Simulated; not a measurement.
## rocksalt-structured ScS

Method: PBE, scalar-relativistic; no spin polarisation; PAW, 420 eV, 12×12×12 k-mesh, Gaussian smearing of 0.05 eV. The datasets are the program's generated set soft_2.

```
CELL_PARAMETERS angstrom
0.00000 2.60834 2.60834
2.60834 0.00000 2.60834
2.60834 2.60834 0.00000
ATOMIC_POSITIONS crystal
Sc 0.50000 0.50000 0.50000
S 0.00000 0.00000 0.00000
```

The start was a prototype's sites filled with these elements; the Crystallography Open Database holds the compound in this structure.

Path: Γ–X–U | K–Γ–L–W–X, with Γ = (0.000, 0.000, 0.000), X = (0.500, 0.000, 0.500), U = (0.625, 0.250, 0.625), K = (0.375, 0.375, 0.750), L = (0.500, 0.500, 0.500), W = (0.500, 0.250, 0.750) in reciprocal vectors of the calculation's cell.

Is it a metal or an insulator, and if it has a gap, where are the band edges on this path?

A metal: bands cross the Fermi level.

Levels between -3 and 5 eV from the Fermi level at the path's named points:
```tsv
point	below E_F (eV)	above E_F (eV)
Γ	-0.32 -0.32 -0.32	0.17 0.17 2.38
X	-2.14	1.00 2.19 2.19 2.59 3.18
U and K	-0.48	1.87 2.04 2.30 2.32 4.79
L		1.68 1.68 1.92 2.28 4.41 4.41
W		0.75 0.75 1.85 2.20 2.22
```

With 17 valence electrons in the calculation's cell and no magnetic order, the bands, two electrons each, can't all be full or empty: band theory demands a metal. (Only strong correlation, outside this picture, could make a Mott insulator of it.) A formal count (Sc³⁺, S²⁻) leaves 1 electron a formula unit beyond the anions' closed shells. It goes into the bands above the anion p states, which fits the metal found.

Run time: 4 s on 4 threads of Arm Neoverse V2, with other jobs on the host, peak memory 0.36 GiB.

Spin polarisation wasn't tried.
